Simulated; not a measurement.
**Ge started on a Zn site in zincblende ZnS, 64 atoms, charge +2**

All numbers come from an electronic-structure code (PAW, plane waves, no spin–orbit coupling) at the single k point (¼, ¼, ¼) without its symmetry partners. The atoms were relaxed with PBEsol in a fixed cell; other functionals are single points on those atoms unless said otherwise. The valence top and gap of the host come from its small cell on a dense mesh, with the band extrema sought between the mesh points, lined up by the mean potential, PBEsol gap 2.09 eV, HSE06 gap 3.46 eV. The charge correction uses an assumed dielectric constant of 8.3.

Relaxed structure:

```yaml
crystal:
  lattice:
    - [10.71254, 0.00000, 0.00000]
    - [0.00000, 10.71254, 0.00000]
    - [0.00000, 0.00000, 10.71254]
  atoms:
    - { symbol: Zn, position: [0.00058, 0.99985, 0.99995] }
    - { symbol: Zn, position: [0.00077, 0.00000, 0.49965] }
    - { symbol: Zn, position: [0.00080, 0.49963, 0.00016] }
    - { symbol: Zn, position: [0.00117, 0.49977, 0.49987] }
    - { symbol: Zn, position: [0.50026, 0.99995, 0.00012] }
    - { symbol: Zn, position: [0.50050, 0.99997, 0.49987] }
    - { symbol: Zn, position: [0.50050, 0.49977, 0.00040] }
    - { symbol: Zn, position: [0.24961, 0.24890, 0.99961] }
    - { symbol: Zn, position: [0.24680, 0.24588, 0.49405] }
    - { symbol: Zn, position: [0.24987, 0.75060, 0.00023] }
    - { symbol: Zn, position: [0.24662, 0.75394, 0.50583] }
    - { symbol: Zn, position: [0.75133, 0.24918, 0.00023] }
    - { symbol: Zn, position: [0.75446, 0.24612, 0.50581] }
    - { symbol: Zn, position: [0.75148, 0.75076, 0.00000] }
    - { symbol: Zn, position: [0.75481, 0.75391, 0.49437] }
    - { symbol: Zn, position: [0.24962, 0.99936, 0.24895] }
    - { symbol: Zn, position: [0.24985, 0.00013, 0.75074] }
    - { symbol: Zn, position: [0.24677, 0.49396, 0.24610] }
    - { symbol: Zn, position: [0.24686, 0.50561, 0.75392] }
    - { symbol: Zn, position: [0.75140, 0.00008, 0.24925] }
    - { symbol: Zn, position: [0.75150, 0.99983, 0.75080] }
    - { symbol: Zn, position: [0.75455, 0.50570, 0.24625] }
    - { symbol: Zn, position: [0.75476, 0.49430, 0.75403] }
    - { symbol: Zn, position: [0.00015, 0.24887, 0.24902] }
    - { symbol: Zn, position: [0.00087, 0.24916, 0.75070] }
    - { symbol: Zn, position: [0.00089, 0.75057, 0.24922] }
    - { symbol: Zn, position: [0.00063, 0.75074, 0.75090] }
    - { symbol: Zn, position: [0.49474, 0.24584, 0.24607] }
    - { symbol: Zn, position: [0.50648, 0.24600, 0.75389] }
    - { symbol: Zn, position: [0.50644, 0.75368, 0.24619] }
    - { symbol: Zn, position: [0.49505, 0.75394, 0.75417] }
    - { symbol: Ge, position: [0.50065, 0.50005, 0.50006] }
    - { symbol: S, position: [0.12516, 0.12449, 0.12459] }
    - { symbol: S, position: [0.12615, 0.12549, 0.62468] }
    - { symbol: S, position: [0.12622, 0.62464, 0.12558] }
    - { symbol: S, position: [0.12429, 0.62455, 0.62469] }
    - { symbol: S, position: [0.62536, 0.12540, 0.12547] }
    - { symbol: S, position: [0.62515, 0.12351, 0.62453] }
    - { symbol: S, position: [0.62526, 0.62450, 0.12362] }
    - { symbol: S, position: [0.62248, 0.62200, 0.62191] }
    - { symbol: S, position: [0.37521, 0.37444, 0.12345] }
    - { symbol: S, position: [0.37799, 0.37725, 0.62107] }
    - { symbol: S, position: [0.37528, 0.87356, 0.12555] }
    - { symbol: S, position: [0.37564, 0.87574, 0.62472] }
    - { symbol: S, position: [0.87431, 0.37458, 0.12554] }
    - { symbol: S, position: [0.87649, 0.37506, 0.62456] }
    - { symbol: S, position: [0.87546, 0.87472, 0.12480] }
    - { symbol: S, position: [0.87483, 0.87409, 0.62498] }
    - { symbol: S, position: [0.37520, 0.12323, 0.37455] }
    - { symbol: S, position: [0.37523, 0.12551, 0.87370] }
    - { symbol: S, position: [0.37788, 0.62120, 0.37747] }
    - { symbol: S, position: [0.37569, 0.62454, 0.87590] }
    - { symbol: S, position: [0.87425, 0.12551, 0.37467] }
    - { symbol: S, position: [0.87541, 0.12476, 0.87481] }
    - { symbol: S, position: [0.87658, 0.62451, 0.37507] }
    - { symbol: S, position: [0.87474, 0.62495, 0.87417] }
    - { symbol: S, position: [0.12412, 0.37443, 0.37455] }
    - { symbol: S, position: [0.12612, 0.37458, 0.87373] }
    - { symbol: S, position: [0.12610, 0.87366, 0.37458] }
    - { symbol: S, position: [0.12544, 0.87476, 0.87483] }
    - { symbol: S, position: [0.62166, 0.37738, 0.37733] }
    - { symbol: S, position: [0.62519, 0.37506, 0.87582] }
    - { symbol: S, position: [0.62530, 0.87572, 0.37504] }
    - { symbol: S, position: [0.62564, 0.87411, 0.87415] }
```

Chemical potentials μ are those of reference phases of the elements at zero temperature by the same functional (the usual solids, diamond for C, grey Sn, and the molecules H2, N2, O2, F2, Cl2, Br2 and S8).

```csv
functional,E(defect) − E(host) − Σ nμ + q·E_VBM (eV),monopole (eV),alignment (eV),formation energy at E_F = VBM (eV),moment (μB),"wall time, shared host"
PBEsol,-0.29,0.92,-0.11,0.52,0 (no spin),7.2 s on NVIDIA GB300 (relaxation)
HSE06,-1.27,0.92,-0.08,-0.43,0 (no spin),34 s on NVIDIA GB300
```

How does the monopole term follow by hand for this cubic cell?

q²·α·e²/(4πε₀)/(2εL) with the Madelung constant α = 2.837 and e²/4πε₀ = 14.40 eV·Å: 4 × 2.837 × 14.40 / (2 × 8.3 × 10.713) = 0.92 eV.

HSE06 one-electron levels near the gap (the ten most localised at most), from the host's valence top, not corrected for the charge's images:

| level (eV) | spin | filling | atoms sharing it | element of the atom with most weight |
| --- | --- | --- | --- | --- |
| -0.09 | both | 2.00 | 45.1 | spread |
| -0.09 | both | 2.00 | 45.1 | spread |
| 2.87 | both | 0.00 | 7.9 | Ge |

All elements are taken at their own reference at once; growth conditions shift these energies, within the limits that competing phases set.

One k point and a cell of this size can leave errors of several tenths of an eV in such numbers.
